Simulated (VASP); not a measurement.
**VASP 6.6.1 run: SrTe**

INCAR

```
IBRION = -1
ISIF = 2
SIGMA = 0.01
NBANDS = 15
ALGO = Normal
NELM = 80
AMIX = 1.5
EDIFF = 1E-7
LCHARG = .FALSE.
ENCUT = 520
LREAL = .FALSE.
NSW = 0
ISMEAR = 0
METAGGA = R2SCAN
IMIX = 1
PREC = Accurate
LASPH = .TRUE.
BMIX = 0.0001
LWAVE = .FALSE.
```

KPOINTS

```
KPOINTS created by Atomic Simulation Environment
0
Gamma
6 6 6
0 0 0
```

POSCAR

```
Sr Te
 1.0000000000000000
     3.9427314607000001    0.0000000000000000    0.0000000000000000
     0.0000000000000000    3.9427314607000001    0.0000000000000000
     0.0000000000000000    0.0000000000000000    3.9427314607000001
 Sr  Te
   1   1
Cartesian
  0.0000000000000000  0.0000000000000000  0.0000000000000000
  1.9713657303500001  1.9713657303500001  1.9713657303500001
```

The recommended PBE PAW datasets give the neutral cell 16 valence electrons.

Command

```
mpirun -np 1 vasp_std
```

OSZICAR

```
N       E                     dE             d eps       ncg     rms          rms(c)
DAV:   1     0.197919396610E+02    0.19792E+02   -0.72424E+03   600   0.979E+02
DAV:   2    -0.446863714630E+02   -0.64478E+02   -0.59902E+02   796   0.181E+02
DAV:   3    -0.479845760557E+02   -0.32982E+01   -0.32671E+01   951   0.334E+01
DAV:   4    -0.480571820926E+02   -0.72606E-01   -0.72584E-01   696   0.527E+00
DAV:   5    -0.480586008756E+02   -0.14188E-02   -0.14184E-02   906   0.615E-01    0.140E+01
DAV:   6    -0.441114314248E+02    0.39472E+01   -0.30131E+00   869   0.100E+01    0.567E+00
DAV:   7    -0.445946349434E+02   -0.48320E+00   -0.25728E+00   670   0.951E+00    0.628E+00
DAV:   8    -0.465143419200E+02   -0.19197E+01   -0.93514E+00   671   0.183E+01    0.196E+01
DAV:   9    -0.556647997077E+02   -0.91505E+01   -0.48819E+01   749   0.423E+01    0.256E+01
DAV:  10    -0.977330099861E+02   -0.42068E+02   -0.19189E+02   804   0.912E+01    0.564E+01
...
DAV:  57    -0.711892894487E+04    0.79506E+03   -0.52490E+04  1200   0.887E+02    0.469E+03
DAV:  58    -0.791747310930E+04   -0.79854E+03   -0.67771E+04  1200   0.895E+02    0.475E+03
DAV:  59    -0.713961327006E+04    0.77786E+03   -0.52913E+04  1200   0.882E+02    0.478E+03
DAV:  60    -0.790643116868E+04   -0.76682E+03   -0.67440E+04  1200   0.894E+02    0.471E+03
DAV:  61    -0.711409164230E+04    0.79234E+03   -0.52641E+04  1200   0.884E+02    0.466E+03
DAV:  62    -0.792463886109E+04   -0.81055E+03   -0.68027E+04  1200   0.891E+02    0.469E+03
DAV:  63    -0.714009676946E+04    0.78454E+03   -0.52956E+04  1200   0.884E+02    0.467E+03
DAV:  64    -0.791018218405E+04   -0.77009E+03   -0.67469E+04  1200   0.890E+02    0.458E+03
DAV:  65    -0.710032587714E+04    0.80986E+03   -0.52603E+04  1200   0.884E+02    0.455E+03
   1 F= -.71003259E+04 E0= -.71003258E+04  d E =-.240908E-03
```

Standard output (part)

```
POSCAR found type information on POSCAR SrTe
 POSCAR found :  2 types and       2 ions
 LDA part: xc-table for (None), standard interpolation
 POSCAR, INCAR and KPOINTS ok, starting setup
 WAVECAR not read
 entering main loop
 hard stop encountered!  aborting job ...
|     The electronic self-consistency was not achieved in the given           |
|     number of steps (NELM). The forces and other quantities evaluated       |
|     might not be reliable so examine the results carefully. If you find     |
|     spurious results, we suggest increasing NELM, if you were close to      |
|     convergence or switching to a different ALGO or adjusting the           |
|     density mixing parameters otherwise.                                    |
 soft stop encountered!  aborting job ...
 deleting file STOPCAR
```

It was cut off at its time limit.

The fault: mixing far too strong.

The run took about 5.1 min on one core of a shared host (Intel Xeon Platinum 8488C) and held 0.17 GiB at most.
